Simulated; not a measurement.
## LiAlH4: rattling a relaxed structure

It was reached by relaxing an invented guess, and it needn't be the stable form of this composition.

The calculation used DFT PBE, scalar-relativistic, plane waves, PAW. Settings: cutoff 420 eV, Γ-centred mesh 6×6×4 on the computed 12-atom cell, Gaussian smearing of 0.02 eV; no spin polarisation.

The cell below (12 atoms, space group P6_3mc (No. 186)) is relaxed within its symmetry.

```yaml
crystal:
  lattice:
    - [5.57657, 0.00000, 0.00000]
    - [-2.78828, 4.82945, 0.00000]
    - [0.00000, 0.00000, 9.13071]
  atoms:
    - { symbol: Li, position: [0.66667, 0.33333, 0.05372] }
    - { symbol: Li, position: [0.33333, 0.66667, 0.55372] }
    - { symbol: Al, position: [0.66667, 0.33333, 0.42820] }
    - { symbol: Al, position: [0.33333, 0.66667, 0.92820] }
    - { symbol: H, position: [0.66667, 0.33333, 0.25092] }
    - { symbol: H, position: [0.49129, 0.98258, 0.98717] }
    - { symbol: H, position: [0.49129, 0.50871, 0.98717] }
    - { symbol: H, position: [0.01742, 0.50871, 0.98717] }
    - { symbol: H, position: [0.98258, 0.49129, 0.48717] }
    - { symbol: H, position: [0.50871, 0.49129, 0.48717] }
    - { symbol: H, position: [0.50871, 0.01742, 0.48717] }
    - { symbol: H, position: [0.33333, 0.66667, 0.75092] }
```

For the test it was strained at random (σ = 1.5 % a component), the atoms were moved at random (σ = 0.15 Å), and all was relaxed again on a coarse 3×3×2 mesh (in the run’s order of axes) with 0.10 eV smearing, with no symmetry imposed.

Problem. Is the structure stable against such a distortion?

Solution. It doesn't return. The energy falls by 7 meV/atom on that mesh, the volume changes by -15.4 %, and the end has space group P1 (No. 1) at a loose tolerance. Relaxed again on a 6×6×4 mesh with 0.02 eV smearing, the new structure lies 7 meV/atom below the first (mesh in the axes of the run's cell; the cell below is made exact in the group named). Space group P1 (No. 1), triclinic, a = 5.097 Å, b = 5.146 Å, c = 8.860 Å, α = 89.6°, β = 89.8°, γ = 61.0°. Li on its first site is surrounded by 4 H at 1.81–1.82 Å; around Li on its second site lie 4 H at 1.81–1.82 Å; around Al on its first site lie 4 H at 1.62–1.63 Å; H on its first site has 1 Al at 1.62 Å and 1 Li at 1.81 Å; 8 more sites not described.

Space group P1 (No. 1). a = 5.097 Å, b = 5.146 Å, c = 8.860 Å, α = 89.56°, β = 89.77°, γ = 61.03°
| atom | site | symmetry | x | y | z |
| --- | --- | --- | --- | --- | --- |
| Li | 1a | 1 | 0.3376 | 0.3200 | 0.0563 |
| Li | 1a | 1 | 0.6615 | 0.6812 | 0.5557 |
| Al | 1a | 1 | 0.3286 | 0.3499 | 0.4281 |
| Al | 1a | 1 | 0.6715 | 0.6496 | 0.9266 |
| H | 1a | 1 | 0.4353 | 0.2663 | 0.2543 |
| H | 1a | 1 | 0.9479 | 0.4166 | 0.0314 |
| H | 1a | 1 | 0.3744 | 0.6212 | 0.9672 |
| H | 1a | 1 | 0.6024 | 0.9871 | 0.9587 |
| H | 1a | 1 | 0.5458 | 0.0729 | 0.5366 |
| H | 1a | 1 | 0.3531 | 0.6412 | 0.4783 |
| H | 1a | 1 | 0.9819 | 0.4233 | 0.4452 |
| H | 1a | 1 | 0.7599 | 0.5707 | 0.7503 |

Wall time of the runs with 12 atoms in the input, where recorded: PBE single point, 2.6 s; PBE cell relaxation (3 runs), 42 s to 3 min each. They ran on one thread of Arm Neoverse V1. Launch command: `dft run input.yaml --threads 1 --pin off --max-ram 2048MiB --backend cpu --events-out ev --progress --plain --runs-dir out`. Each time covers all that its run computed. The hosts were shared with other jobs. The program was a development build.
